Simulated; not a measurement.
Relaxing an invented Nd2H3 structure

Method: DFT PBE, scalar-relativistic, plane waves, PAW, and for the lanthanide a 4f-in-core norm-conserving potential. Cutoff 660 eV, Gaussian smearing, Γ-centred meshes. Cell and atoms relax first on a coarse mesh, the cell is then made exact in the group found at 0.06 to 0.08 Å, and last on a converged mesh; the steps can't lower the symmetry of their start. No spin polarisation.

A trial structure of Nd2H3 was built thus: species swapped into a database cell of Cs2S3 (Cmc2_1, No. 36), with Nd on the Cs sites and H on the S sites. Lengths were set from tabulated atomic sizes, so they are only a guess.

```xyz
10
Lattice="2.9700 -4.2128 0.0000 2.9700 4.2128 0.0000 0.0000 0.0000 6.2474" Properties=species:S:1:pos:R:3 pbc="T T T"
Nd    2.9700    0.8720    6.0312
Nd    2.9700   -0.8720    2.9075
Nd    2.9700   -3.6457    4.2726
Nd    2.9700    3.6457    1.1489
H     2.9700   -1.7761    0.0000
H     2.9700    1.7761    3.1237
H     4.2750   -1.3919    5.3421
H     1.6650    1.3919    2.2184
H     1.6650   -1.3919    5.3421
H     4.2750    1.3919    2.2184
```

Formation energies are uncorrected and refer to the elements' standard structures at the same level (H₂ as a molecule).

**Question.** Describe the relaxed structure.

**Answer.** The symmetry stays Cmc2_1 (No. 36). The volume per atom grows by 3.5 %, from 15.6 to 16.2 Å³. The shortest distance goes from 1.63 Å (H–H) to 2.28 Å (H–H). The end is written in a standard setting, so origin, axes and order of atoms can differ from the start's. Conventional cell: a = 4.673 Å, b = 5.863 Å, c = 11.808 Å. Nd on its first site is surrounded by 7 H at 2.32–2.54 Å; Nd on its second site has 5 H at 2.32–2.41 Å; H on a site of symmetry m is surrounded by 2 Nd at 2.32–2.34 Å, 2 Nd at 2.54 Å and 2 H at 2.59 Å; around H on a site of symmetry 1 lie 2 H at 2.28–2.39 Å, 4 Nd at 2.32–2.41 Å and 1 H at 2.59 Å.

```
Nd H
1.0
     2.33669   -2.93172    0.00000
     2.33669    2.93172    0.00000
     0.00000    0.00000   11.80763
Nd H
4 6
Direct
  0.53692 0.46308 0.95798
  0.46308 0.53692 0.45798
  0.02296 0.97704 0.71163
  0.97704 0.02296 0.21163
  0.91820 0.08180 0.01694
  0.08180 0.91820 0.51694
  0.02727 0.48520 0.83647
  0.97273 0.51480 0.33647
  0.51480 0.97273 0.83647
  0.48520 0.02727 0.33647
```

**Question.** How does it come out in energy, and is it a metal?

**Answer.** The formation energy is −0.40 eV/atom. The gap on the 8×8×4 mesh of the 10-atom cell is 0 eV (a metal).

The last run used Gaussian smearing of 0.10 eV. With hydrogen, zero-point motion can shift formation energies by some tens of meV/atom. A later test with randomly moved atoms came back to the same energy, though modes that don't fit the test's cell weren't probed. Another cell of the same search, in R3m, lies 88 meV/atom lower, so this cell isn't the stable form at this level.

The lanthanide is trivalent by construction, without f bands, f moments or other valences. The reference runs of the other elements, and any phases without the lanthanide, used 420 eV, which shifts energies against them by under 10 meV/atom. The lanthanide's reference is the lowest of its hcp, dhcp and fcc cells.

Cost: 5 of the runs behind this (inputs of 5 to 10 atoms; 1 unconverged or failed) lasted 45 s to 3.7 min of wall time each (median 3.6 min), on one thread of Arm Neoverse V1. Launch command: `dft run input.yaml --threads 1 --pin off --max-ram 2816MiB --backend cpu --events-out ev --progress --plain --runs-dir out`. The hosts were shared, so the times are rough. The program was a development build.
